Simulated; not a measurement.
Input

```yaml
crystal:
  lattice:
    - [2.4538478462, 0.0, 0.0]
    - [-1.2269239231, 2.1250945719, 0.0]
    - [0.0, 0.0, 3.9676416163]
  atoms:
    - { symbol: Co, position: [0.3333333333, 0.6666666667, 0.25], spin: 1.634 }
    - { symbol: Co, position: [0.6666666667, 0.3333333333, 0.75], spin: 1.634 }
hamiltonian:
  xc: pbesol
  pseudopotentials:
    kind: paw
    paw:
      Co: "pseudopotentials/Co.paw"
basis:
  ecutwfc: 420
  fft_grid_basis: typed
kpoints:
  mp_grid: { grid: [24, 24, 13], shift: [0, 0, 0] }
magnetization:
  spin_polarized: true
scf:
  occupations: { method: fermi_dirac, width: 0.05 }
output:
  stress: true
```

Terminal output

```
Warning: the record states the generating functional pbe (its physics header spells it `PBE`), which answers neither for hamiltonian.xc's functional nor for the pbesol family's — results may be inconsistent (PPs are generated against a specific XC)
Engine: dft, x86_64-unknown-linux-gnu
Pseudopotentials: kind: paw
Pseudopotential: Co, paw, valence charge 17, recommended cutoff 420 eV (normal) 
Functional definition: PBEsol
  exchange = pbesol_x
  correlation = pbesol_c
Crystal: 2 atoms, lattice volume = 20.690 Å³
Basis set: ecut = 420 eV, 391 PW (Γ)
Bands: 23, of which v1, the nominal top of the filled ones, is band 17 counted from 1 (16 counted from 0)
Symmetry: 24 space group operations
Space group: P63/mmc (ITA 194), of the structure as read, at distance tolerance 2.7e-5 Å
Magnetic group: BNS 194.263 (UNI 1493), of the structure as read, at distance tolerance 2.7e-5 Å
k-points: 427 of 7488
Non-local potential: Co, projectors of the file, l = 0: 3, l = 1: 2, l = 2: 3, l = 3: 1
PAW form: soft (Blöchl's): semilocal exchange-correlation on the pseudo side does not see the compensation charge
PAW frozen core: Co, regenerated for the run's functional, and the local potential with it (the file was generated under x = pbe(κ = 0.804, μ = 0.2195149727645171), c = pbe(β = 0.06672455060314922))
PAW one-centre angular grid: Co, 590 points (default); XC on 64 Gauss nodes
Initial density: superposition of atomic densities (chi_scale 0.1, normalization cell)
Starting moments: Σ|m| = 3.268 μB on 2 of 2 sites
Initial wavefunctions: pseudopotential atomic-orbital guess
Functional: x = pbesol(κ = 0.804, μ = 0.12345679012345678), c = pbesol(β = 0.046)
SCF iter   1: F=—  HF=-10185.652839 eV  |F-HF|=—  |Δ(HF+E_count)|=         —  Δρ=1.24e-1 (↑4.70e-2 ↓1.24e-1)  dr2=3.41e0  dr2_m=2.82e-1  M=3.204 μB ∫|m|=3.318 μB  β_m=0.30  ethr=3.10e-3  ⟨swp⟩=5.2  Hψ=73577  notcnv=0
Mixer restart at iter 1: flushing history
SCF iter   2: F=—  HF=-10184.517518 eV  |F-HF|=—  |Δ(HF+E_count)|=    1.14e0  Δρ=6.01e-2 (↑2.60e-2 ↓6.01e-2)  dr2=2.45e-1  dr2_m=3.32e-1  M=3.315 μB ∫|m|=3.474 μB  β_m=0.38  ethr=3.10e-3  ⟨swp⟩=2.6  Hψ=41293  notcnv=0  defer=541
SCF iter   3: F=—  HF=-10185.191961 eV  |F-HF|=—  |Δ(HF+E_count)|=   6.74e-1  Δρ=2.84e-2 (↑2.84e-2 ↓1.76e-2)  dr2=1.11e-2  dr2_m=9.65e-2  M=3.275 μB ∫|m|=3.479 μB  β_m=0.56  ethr=7.20e-4  ⟨swp⟩=2.1  Hψ=26248  notcnv=0  defer=541
SCF iter   4: F=—  HF=-10185.839291 eV  |F-HF|=—  |Δ(HF+E_count)|=   6.47e-1  Δρ=1.96e-2 (↑1.96e-2 ↓7.32e-3)  dr2=8.32e-2  dr2_m=7.51e-3  M=3.201 μB ∫|m|=3.447 μB  β_m=0.78  ethr=3.27e-5  ⟨swp⟩=2.4  Hψ=39782  notcnv=0  defer=541
SCF iter   5: F=—  HF=-10185.990344 eV  |F-HF|=—  |Δ(HF+E_count)|=   1.51e-1  Δρ=3.31e-3 (↑1.18e-3 ↓3.31e-3)  dr2=3.96e-4  dr2_m=9.06e-4  M=3.146 μB ∫|m|=3.414 μB  β_m=0.87  ethr=3.27e-5  ⟨swp⟩=2.4  Hψ=39710  notcnv=0  defer=516
SCF iter   6: F=—  HF=-10185.992110 eV  |F-HF|=—  |Δ(HF+E_count)|=   1.77e-3  Δρ=5.69e-4 (↑5.69e-4 ↓4.78e-4)  dr2=1.15e-4  dr2_m=1.38e-6  M=3.140 μB ∫|m|=3.416 μB  β_m=0.87  ethr=1.16e-6  ⟨swp⟩=2.1  Hψ=38631  notcnv=0  defer=388
SCF iter   7: F=—  HF=-10185.992075 eV  |F-HF|=—  |Δ(HF+E_count)|=   3.52e-5  Δρ=1.53e-4 (↑9.04e-5 ↓1.53e-4)  dr2=7.12e-6  dr2_m=5.52e-7  M=3.140 μB ∫|m|=3.416 μB  β_m=0.93  ethr=3.40e-7  ⟨swp⟩=2.0  Hψ=26648  notcnv=0  defer=388
SCF iter   8: F=—  HF=-10185.992081 eV  |F-HF|=—  |Δ(HF+E_count)|=   5.91e-6  Δρ=3.50e-5 (↑3.50e-5 ↓2.98e-5)  dr2=4.50e-7  dr2_m=6.24e-9  M=3.140 μB ∫|m|=3.416 μB  β_m=0.83  ethr=2.10e-8  ⟨swp⟩=2.0  Hψ=26421  notcnv=0  defer=388
SCF iter   9: F=—  HF=-10185.992081 eV  |F-HF|=—  |Δ(HF+E_count)|=   1.28e-7  Δρ=6.30e-6 (↑6.30e-6 ↓1.91e-6)  dr2=1.72e-9  dr2_m=2.72e-9  M=3.140 μB ∫|m|=3.416 μB  β_m=0.91  ethr=1.32e-9  ⟨swp⟩=2.0  Hψ=26702  notcnv=0  defer=388
SCF iter  10: F=-10185.992081 eV  HF=-10185.992081 eV  |F-HF|=1.71e-10  |Δ(HF+E_count)|=   2.14e-9  Δρ=1.23e-6 (↑3.97e-7 ↓1.23e-6)  dr2=2.84e-10  dr2_m=3.41e-11  M=3.140 μB ∫|m|=3.416 μB  ethr=5.05e-12  ⟨swp⟩=1.0  Hψ=57433  notcnv=0
SCF 1 converged in 10 iterations: F = -10185.992081 eV  dr2 = 2.84e-10
SCF converged after 10 iterations
Magnetization: 3.1398 μB (18.5699 up, 15.4301 down)
Absolute magnetization: 3.4174 μB (∫|ρ↑−ρ↓|, with the PAW one-centre terms)
Spin contamination: 0.0454 ħ² per cell (⟨S²⟩ above its minimum at these occupations)
Per-site moments (μB) at R_I (Å): [(1.6341370174797323, 1.0055755148174594), (1.634137017479733, 1.0055755148174594)]
Free energy (F): -10185.992081 eV
Harris-Foulkes:  -10185.992081 eV  (|F-HF|=1.71e-10)
Internal energy: -10185.978219 eV  (E = F + TS)
E sigma→0 (E₀):  -10185.985150 eV
Entropy (-TS):   -0.013863 eV (-6.931 meV/atom)
Fermi energy:    19.594566 eV
--- Per-component energies (eV) ---
  E_band       = -455.860358
  E_kinetic    = 910.339605
  E_local      = -5527.339121  (includes V_loc(G=0)·N_el)
  E_nonlocal   = 910.994380
  E_hartree    = 2317.264372
  E_xc         = -316.519779
  E_vxc        = -410.385446  (∫ρ·V_xc dr)
  E_paw        = -2965.130802  (= ΣΔE_a)
  E_vpaw       = -974.000254  (= ΣTr[D̂ρ^β])
  E_aug_tail   = 0.000113  (compensation charges beyond the density's cutoff)
  E_ewald      = -5515.963825
  E_core_change = 0.376838  (= ΣΔE_core)
  E_smearing   = -0.013863  (= −TS)
  E_closure    = 0.000000  (closes the sum)
  Σ components = -10185.992081   (vs F -10185.992081, Δ=0.00e0)
--- Stress (GPa, compression-positive) ---
        0.734761       0.000000      -0.000000
        0.000000       0.734761      -0.000000
       -0.000000      -0.000000       0.400444
  P = ⅓ Tr σ = 0.6233 GPa (6.233 kbar)
```

The PBEsol equation of state behind this (2 atoms in its input) took 35 s (wall time) on one thread (processor not recorded). The program was a development build.
